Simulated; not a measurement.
# Trial structures of SrAlO: starts and ends

The calculation used DFT PBE, scalar-relativistic, plane waves, PAW. All cells share a 420 eV cutoff and Γ-centred k meshes spaced at most about 0.3 Å⁻¹ (about 0.25 or finer for metals, 2π included). No spin polarisation in the final relaxations.

Each guess was relaxed in cell and atoms at zero pressure, within the symmetry of its start. These are static total energies at zero pressure. Coordination counts O atoms around Al and Sr (those within 1.25 times the shortest such distance or 1.15 times the sum of covalent radii; the shortest distance is added where it is long for a bond).

```csv
guess,made from,start group,V start (Å³/atom),end group,V end (Å³/atom),coordination at the end,gap on mesh (eV),E over the lowest end (meV/atom)
1,CeZnIn type,P6_3/mmc,18.8,P6_3/mmc,20.1,"Sr 6 from 3.4 Å, Al 3",0,663
2,ZrSeO type,P4/nmm,15.6,P4/nmm,22.2,"Sr 4 from 3.9 Å, Al 4",0,135
3,LiGeN type,P6_3mc,16.6,P6_3mc,17.9,"Sr 3, Al 3",0,460
4,GdAlGa type,P-6m2,18.9,P-6m2,20.2,"Sr 6 from 3.4 Å, Al 3",0,676
5,random cell,P4mm,20.1,P4/mmm,18.7,"Sr 4, Al 2",0,0
6,random cell,Amm2,38.7,Amm2,32.7,"Sr 1, Al 1",0,620
7,PdPtAu type,P3m1,17.6,?,?,?,?,?
```

Guess 7 as it starts:

```
CELL_PARAMETERS angstrom
2.92150 0.00000 0.00000
-1.46075 2.53009 0.00000
0.00000 0.00000 7.16286
ATOMIC_POSITIONS crystal
Sr 0.66667 0.33333 0.65909
Al 0.00000 0.00000 0.33796
O 0.33333 0.66667 0.00295
```

Task: Predict the end of this guess and its energy over the lowest end.

Result: It ends in space group P3m1 (No. 156), with a = 3.292 Å, c = 5.798 Å, 18.1 Å³/atom and no gap. It lies 0.51 eV/atom over the lowest end, above guess 3 and below guess 6. Counting O atoms around Al and Sr, this end has Sr 3, Al 3 and the lowest (guess 5) has Sr 4, Al 2.

```
Sr Al O
1.0
     3.29155    0.00000    0.00000
    -1.64577    2.85056    0.00000
     0.00000    0.00000    5.79833
Sr Al O
1 1 1
Cartesian
  1.6458 0.9502 4.1456
  0.0000 0.0000 1.3169
  0.0000 1.9004 0.3358
```

The zero of energy is the elements' standard structures at the same level (O₂ as a molecule); no fitted shifts are applied.

Task: Is the lowest end bound against the elements?

Result: Yes: its formation energy is −1.56 eV/atom. A negative formation energy is needed for stability but isn't enough: competing phases decide.

For metals, differences of a few meV/atom aren't resolved. In P4/mmm, P3m1, Amm2, P-6m2 an odd number of electrons in the primitive cell allows no gap without spin; a larger cell or a magnetic state could open one. A magnetic state wasn't ruled out in cells without spin, among them P3m1. With atoms moved at random, P4/nmm came back. Other cells relaxed within their symmetry can be saddle points. A lower structure may well exist outside this small set. Some structure types and database cells were kept out of the candidates from the start, so a known form may be missing.

Timing: 7 of the runs behind this (PBE cell relaxation; inputs of 3 to 6 atoms) took 29 s to 5.2 min of wall time each (median 1.8 min), on one thread of Intel Xeon at 2.7 GHz. Launch command: `dft run input.yaml --threads 1 --pin off --max-ram 2560MiB --backend cpu --events-out ev --progress --plain --runs-dir out`. The hosts were shared, and the program was a development build.
